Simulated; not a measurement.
CrOS, MoOS, WOS: one prototype (Janus 1T monolayer), with Cr, Mo, W on the same site. Each was relaxed with r2SCAN in a plane-wave code, and the gaps are read on those cells (d direct, i indirect). Computed values alone, no measurements; non-magnetic cells, some hypothetical.

| compound | a (Å) | gap, PBE (eV) | gap, r2SCAN (eV) |
| --- | --- | --- | --- |
| CrOS | 2.924 | none (overlap 0.05) | 0 |
| MoOS | 3.071 | none (overlap 1.02) | none (overlap 1.06) |
| WOS | 3.067 | none (overlap 1.00) | none (overlap 1.04) |

From CrOS to MoOS, a changes by +0.147 Å. From MoOS to WOS, a changes by -0.004 Å.

Spin-orbit coupling is left out, which matters wherever the heavy atoms make up the band edges.

Where bands overlap the cell is a metal at that level, and these k meshes limit energies, forces and stress.

For some runs the program warns that the potential is rough where the density is thin, which bears on empty states near the vacuum.

Run times: 12 timed runs behind this (inputs of 3 atoms) took 3.4 to 50 s of wall time each (median 16 s), on 4 threads of various Arm Neoverse and Intel Xeon processors. The hosts were shared, so the times are rough. The program was a development build.
